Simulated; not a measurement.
Method: DFT PBE, scalar-relativistic, plane waves, PAW. Settings: cutoff 420 eV, Γ-centred meshes spaced at most about 0.3 Å⁻¹ (2π included), Gaussian smearing. No spin polarisation in the final relaxations.

All energies are static (0 K, no zero-point motion).

Two relaxed structures of Si₂GeC₃:

1.

```xyz
12
Lattice="4.7151 -2.7211 0.0000 4.7151 2.7211 0.0000 0.0000 0.0000 5.1649" Properties=species:S:1:pos:R:3 pbc="T T T"
Si    3.1273    0.8985    2.6039
Si    6.3028    0.8985    2.6039
Si    3.1273   -0.8985    0.0214
Si    6.3028   -0.8985    0.0214
Ge    4.7151   -1.7959    2.6145
Ge    4.7151    1.7959    0.0320
C     3.0822    0.8721    4.5138
C     4.7151   -1.7443    4.6103
C     6.3479    0.8721    4.5138
C     3.0822   -0.8721    1.9314
C     4.7151    1.7443    2.0278
C     6.3479   -0.8721    1.9314
```

2.

```xyz
12
Lattice="3.1483 0.0000 0.0000 -1.5742 2.7265 0.0000 0.0000 0.0000 15.4589" Properties=species:S:1:pos:R:3 pbc="T T T"
Si    0.0000    0.0000    1.9004
Si    0.0000    0.0000    9.6299
Si    0.0000    1.8177   14.8375
Si    1.5742    0.9088    7.1081
Ge    0.0000    1.8177    4.5192
Ge    1.5742    0.9088   12.2487
C     0.0000    0.0000   15.4511
C     0.0000    0.0000    7.7216
C     0.0000    1.8177    2.5130
C     1.5742    0.9088   10.2425
C     0.0000    1.8177   12.9526
C     1.5742    0.9088    5.2232
```

Question: Which is lower in energy, and by how much?

Answer: Cell 1 is lower, by 14 meV/atom. Cell 1 has Si and Ge ordered on wurtzite sites, space group Cmc2_1 (No. 36), 11.0 Å³/atom and a gap of 2.43 eV on its mesh; cell 2 has space group P6_3mc (No. 186), 11.1 Å³/atom and a gap of 2.02 eV. Counting C atoms around Ge and Si (those within 1.25 times the shortest such distance or 1.15 times the sum of covalent radii), cell 1 and cell 2 both have Si 4, Ge 4. Both come from invented guesses.

Kohn–Sham gaps at this level usually fall short of measured ones. Cells relaxed within their symmetry can be saddle points.

Cost: of two of the runs behind this (PBE cell relaxation; inputs of 12 atoms), the shorter took 2.2 min of wall time and the longer 2.3 min, on one thread of Arm Neoverse V1. Launch command: `dft run input.yaml --threads 1 --pin off --max-ram 2560MiB --backend cpu --events-out ev --progress --plain --runs-dir out`. The hosts were shared with other jobs. The program was a development build.
